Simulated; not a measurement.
The calculation used DFT PBE, scalar-relativistic, plane waves, PAW. All cells share a 420 eV cutoff and Γ-centred k meshes spaced about 0.3 Å⁻¹ or finer (0.25 for metals, 2π included). No spin polarisation.

All energies are static (0 K, no zero-point motion).

Compare these two cells of GaSeF, each relaxed at this level.

1.

Space group C2/m (No. 12). a = 11.820 Å, b = 3.912 Å, c = 6.386 Å, α = 90.00°, β = 102.44°, γ = 90.00°
```
atom  site  symmetry       x       y       z
  Ga    4i         m  0.8680  0.0000  0.5310
  Se    4i         m  0.8310  0.5000  0.7362
   F    4i         m  0.9515  0.0000  0.3107
```

2.

Space group R3m:H (No. 160). a = 3.845 Å, b = 3.845 Å, c = 18.499 Å, α = 90.00°, β = 90.00°, γ = 120.00°
| atom | site | symmetry | x | y | z |
| --- | --- | --- | --- | --- | --- |
| Ga | 3a | 3m | 0.3333 | 0.6667 | 0.2757 |
| Se | 3a | 3m | 0.3333 | 0.6667 | 0.0002 |
| F | 3a | 3m | 0.3333 | 0.6667 | 0.1799 |

Question: Which is lower in energy, and by how much?

Answer: Cell 1 is lower, by 17 meV/atom. Cell 1 has space group C2/m (No. 12), 24.0 Å³/atom and a gap of 2.14 eV on its mesh; cell 2 has space group R3m (No. 160), 26.3 Å³/atom and a gap of 2.40 eV. Counting F or Se atoms around Ga (for each partner element, those within 1.25 times its shortest distance or 1.15 times the sum of covalent radii, where it is the nearest in units of that sum or under 1.3), cell 1 has Ga 5 and cell 2 has Ga 4. In cell 1, around Ga lie 1 F at 1.88 Å, 1 F at 2.15 Å and 3 Se at 2.45–2.59 Å; Se has 3 Ga at 2.45–2.59 Å; around F lie 1 Ga at 1.88 Å, 1 Ga at 2.15 Å and 1 F at 2.44 Å. In cell 2, Ga is surrounded by 1 F at 1.77 Å and 3 Se at 2.46 Å; around Se lie 3 Ga at 2.46 Å; F has 1 Ga at 1.77 Å. Both come from trial cells of a structure search.

No dispersion correction is applied, so the spacing and binding between layers, chains or molecules are poorly described (C2/m, R3m), and this can change margins and order among such cells. Kohn–Sham gaps at this level usually fall short of measured ones. With atoms moved at random, cell 2 (by 15 meV/atom) fell into a lower structure and cell 1 came back.

Wall time of the runs, where recorded: PBE cell relaxation (2 runs, 3 to 6 atoms), 89 s to 4.1 min each on one thread; PBE phonon run, 32 min on 3 threads. They ran on Arm Neoverse V1. Launch command of the longest: `dft run input.yaml --threads 3 --pin off --max-ram 7680MiB --backend cpu --events-out ev --progress --plain --runs-dir out`. This isn't a like-for-like benchmark. The hosts were shared with other jobs. The program was a development build.
